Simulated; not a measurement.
# How far is PAW off for SiTe2?

```
Si Te
1.0
     0.00000    3.47353    3.47353
     3.47353    0.00000    3.47353
     3.47353    3.47353    0.00000
Si Te
1 2
Cartesian
  0.0000 0.0000 0.0000
  1.7368 1.7368 1.7368
  5.2103 5.2103 5.2103
```

Atoms are numbered in the order listed.

The cell was built from the fluorite type and relaxed in the same program, and has space group Fm-3m; it needn't be a known or the stable phase.

Spin–orbit coupling is left out, though it moves levels of the heavy atoms by tenths of an eV or more.

Methods: DFT, PBE, PAW with the program's default frozen-core files, scalar-relativistic; DFT, PBE, all-electron PAW with datasets made for the crystal, scalar-relativistic; DFT, PBE, all-electron LAPW, scalar-relativistic.

For PAW: a Γ-centred 10×10×10 k mesh, Fermi–Dirac smearing of 0.05 eV, cutoff 420 eV, no spin polarisation. The crystal-made all-electron datasets (AE datasets) take a cutoff of 160 eV at this cell. LAPW targets a basis error of 1 meV/atom. The runs share mesh, smearing and spin set-up. Plane-wave (PAW) pressures include the program's estimate of the Pulay term.

Stress and pressure are positive in compression.

Levels count from the Fermi level.

```tsv
quantity	PAW	AE datasets	LAPW
pressure (GPa)	0.02	0.03	0.03
highest filled level at Γ (eV)	-1.839	-1.839	-1.839
lowest empty level at Γ (eV)	1.547	1.547	1.547
highest filled level at X (eV)	-2.273	-2.273	-2.273
lowest empty level at X (eV)	0.743	0.744	0.744
```

PAW's pressure differs from the LAPW value by about 0.01 GPa or less.

Cost: 3 timed runs behind this (inputs of 3 atoms) took 12 to 23 s of wall time each, on one thread (processor not recorded). The program was a development build.
